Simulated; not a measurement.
## What a trial cell of ErSi relaxes into

Method: DFT PBE, scalar-relativistic, plane waves, PAW, and for the lanthanide a 4f-in-core norm-conserving potential. Cutoff 770 eV, Gaussian smearing, Γ-centred meshes. Cell and atoms relax first on a coarse mesh, the cell is then made exact in the group found at 0.06 to 0.08 Å, and last on a converged mesh; the steps can't lower the symmetry of their start. No spin polarisation.

A trial structure of ErSi was built thus: random cell by space group and Wyckoff sites (P6_3mc, No. 186). Its size is a rough estimate.

Space group P6_3mc (No. 186). a = 3.569 Å, b = 3.569 Å, c = 7.267 Å, α = 90.00°, β = 90.00°, γ = 120.00°
| atom | site | symmetry | x | y | z |
| --- | --- | --- | --- | --- | --- |
| Er | 2b | 3m. | 0.3333 | 0.6667 | 0.3207 |
| Si | 2a | 3m. | 0.0000 | 0.0000 | 0.4370 |

The zero of energy is the elements' standard structures at the same level; no fitted shifts are applied.

Question: Describe the relaxed structure.

Answer: The symmetry goes from P6_3mc (No. 186) to P6_3/mmc (No. 194). The end has the anti-nickel arsenide type. The volume per atom grows by 16.2 %, from 20.0 to 23.3 Å³. The shortest distance goes from 2.23 Å (Er–Si) to 2.72 Å (Si–Si). Conventional cell: a = 4.447 Å, c = 5.437 Å. Around Er lie 6 Si at 2.91 Å; around Si lie 2 Si at 2.72 Å and 6 Er at 2.91 Å.

```cif
data_structure
_symmetry_space_group_name_H-M 'P6_3/mmc'
_symmetry_Int_Tables_number 194
_cell_length_a 4.4474
_cell_length_b 4.4474
_cell_length_c 5.4374
_cell_angle_alpha 90.000
_cell_angle_beta 90.000
_cell_angle_gamma 120.000
_cell_volume 93.14
loop_
_atom_site_label
_atom_site_type_symbol
_atom_site_symmetry_multiplicity
_atom_site_Wyckoff_symbol
_atom_site_fract_x
_atom_site_fract_y
_atom_site_fract_z
_atom_site_occupancy
Er1 Er 2 c 0.33333 0.66667 0.25000 1
Si1 Si 2 a 0.00000 0.00000 0.50000 1
```

Question: Give its energy and gap.

Answer: The energy over the elements is −0.64 eV/atom and the gap on the 12×12×8 mesh of the 4-atom cell is 0 eV (a metal).

A negative formation energy is needed for stability but isn't enough: competing phases decide.

The last run used Gaussian smearing of 0.10 eV. A structure relaxed within its symmetry needn't be a true minimum.

The lanthanide is trivalent by construction, without f bands, f moments or other valences. The reference runs of the other elements, and any phases without the lanthanide, used 420 eV, which shifts energies against them by under 10 meV/atom. The lanthanide's reference is the lowest of its hcp, dhcp and fcc cells.

Cost: 3 of the runs behind this (PBE cell relaxation; inputs of 4 atoms) needed 79 s to 2.2 min of wall time each, on one thread of Arm Neoverse V2. Launch command: `dft run input.yaml --threads 1 --pin off --max-ram 2816MiB --backend cpu --events-out ev --progress --plain --runs-dir out`. The hosts were shared with other jobs. The program was a development build.
